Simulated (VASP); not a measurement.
Crystal: CeAs.

```
Ce As
1.0
     0.00000    2.95109    2.95109
     2.95109    0.00000    2.95109
     2.95109    2.95109    0.00000
Ce As
1 1
Direct
  0.00000 0.00000 0.00000
  0.50000 0.50000 0.50000
```

The cell was built by a generator and needn't be a form met in nature.

* Program: VASP 6.6.1
* Task: relaxation of cell and atoms
* Functional: PBE
* Potentials or basis: VASP PAW PBE potentials, release 64 (Ce, As)
* Cutoff: 600 eV
* k mesh: 7 × 7 × 7
* Occupations: gaussian, width 0.0222 eV
* Spin: no spin polarisation

At the start: pressure 1.9 GPa; volume 25.70 Å³/atom.

Q: Where does the relaxation end?

A: Over 3 steps the energy falls by 3.9 meV/atom and the volume is 26.35 Å³/atom (+2.5 %); space group Fm-3m (No. 225, to 0.05 Å).

Step by step:
```
step  energy change (eV)  largest force (eV/Å)  pressure (GPa)  volume (Å³)
   1              0.0000                0.0000            1.94        51.40
   2             -0.0031                0.0000           -1.39        53.76
   3             -0.0077                0.0000           -0.01        52.71
```

Final structure:
```cif
data_structure
_symmetry_space_group_name_H-M 'P 1'
_symmetry_Int_Tables_number 1
_cell_length_a 4.2085
_cell_length_b 4.2085
_cell_length_c 4.2085
_cell_angle_alpha 60.000
_cell_angle_beta 60.000
_cell_angle_gamma 60.000
_cell_volume 52.71
loop_
_atom_site_label
_atom_site_type_symbol
_atom_site_fract_x
_atom_site_fract_y
_atom_site_fract_z
_atom_site_occupancy
Ce1 Ce 0.00000 0.00000 0.00000 1
As1 As 0.50000 0.50000 0.50000 1
```

Caveat: without U or exact exchange the f levels are misplaced, which can close gaps and shift moments and volumes.

Timing: the PBE cell relaxation behind this (2 atoms in its input) needed 34 s of wall time on one MPI rank of Intel Xeon 6975P-C (Granite Rapids). The command was `mpirun -np 1 vasp_std > vasp.out`. The host was shared with other jobs, which can slow a run.
